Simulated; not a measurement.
## B3Ru5: a bulk modulus from differences

It was reached by relaxing an invented guess, and it needn't be the stable form of this composition.

Method: DFT PBE, scalar-relativistic, plane waves, PAW. Cutoff 420 eV, Γ-centred 12×12×4 mesh (8-atom cell), Gaussian smearing of 0.10 eV, no spin polarisation.

Space group P-6m2 (No. 187). a = 2.830 Å, b = 2.830 Å, c = 12.828 Å, α = 90.00°, β = 90.00°, γ = 120.00°
```csv
atom,site,symmetry,x,y,z
B,2g,3m.,0.0000,0.0000,0.7264
B,1b,-6m2,0.0000,0.0000,0.5000
Ru,2i,3m.,0.6667,0.3333,0.8342
Ru,2i,3m.,0.6667,0.3333,0.3881
Ru,1a,-6m2,0.0000,0.0000,0.0000
```

The cell was set to several volumes, with shape and atoms relaxed at each where symmetry leaves them free. Pressure is positive in compression, and energies count from the lowest row. No row has a gap on its mesh.

| row | V (Å³/atom) | P (GPa) | ΔE (meV/atom) |
| --- | --- | --- | --- |
| 1 | 9.789 | 51.39 | 189.9 |
| 2 | 10.123 | 35.12 | 100.3 |
| 3 | 10.456 | ? | ? |
| 4 | 10.790 | 9.79 | 9.9 |
| 5 | 11.124 | 0.00 | 0.0 |
| 6 | 11.457 | -8.26 | 8.9 |
| 7 | 11.791 | -15.22 | 33.6 |
| 8 | 12.236 | -22.79 | 86.9 |

Question: Find B = −V·ΔP/ΔV from rows 4 and 6 and from rows 1 and 2, and from the two its slope B′ and its value B0 at zero pressure.

Answer: Rows 4 and 6 give −(10.790 + 11.457)/2 × (-8.26 − (9.79))/(11.457 − 10.790) = 301.0 GPa at a mean pressure of 0.76 GPa. Rows 1 and 2 give −(9.789 + 10.123)/2 × (35.12 − (51.39))/(10.123 − 9.789) = 485.0 GPa at a mean pressure of 43.25 GPa. So B′ = (485.0 − 301.0)/(43.25 − (0.76)) = 4.33 and B0 = 301.0 − 4.33 × (0.76) = 297.7 GPa. A third-order Birch–Murnaghan fit to all the energies gives B0 = 299.0 GPa and B′ = 4.6.

Question: Estimate the pressure and energy of row 3.

Answer: From row 5, V0 = 11.124 × (1 + (0.00)/297.7) = 11.124 Å³/atom. Murnaghan's form P = (B0/B′)·[(V0/V)^B′ − 1] gives (297.7/4.33) × [(11.124/10.456)^4.33 − 1] = 21.14 GPa; the computed pressure is 21.39 GPa, so the estimate is off by -0.25 GPa. The work of compression from row 4, with the mean of the two pressures, gives ΔE = 9.9 + (21.14 + 9.79)/2 × (10.790 − 10.456)/160.2 × 1000 = 42.1 meV/atom (1 eV/Å³ = 160.2 GPa); the computed value is 41.9 meV/atom.

All volumes keep the k mesh of the relaxed cell. A later test with randomly moved atoms came back to the same energy, though modes that don't fit the test's cell weren't probed.

Wall times with 8 atoms in the input, where recorded: PBE cell relaxation (2 runs), 41 s to 1.9 min each; PBE fixed-volume relaxation (7 runs), 94 s to 2.2 min each. They ran on one thread of Intel Xeon at 2.7 GHz. Launch command: `dft run input.yaml --threads 1 --pin off --max-ram 2560MiB --backend cpu --events-out ev --progress --plain --runs-dir out`. The times give a sense of scale, and aren't a controlled comparison. The hosts were shared, and the program was a development build.
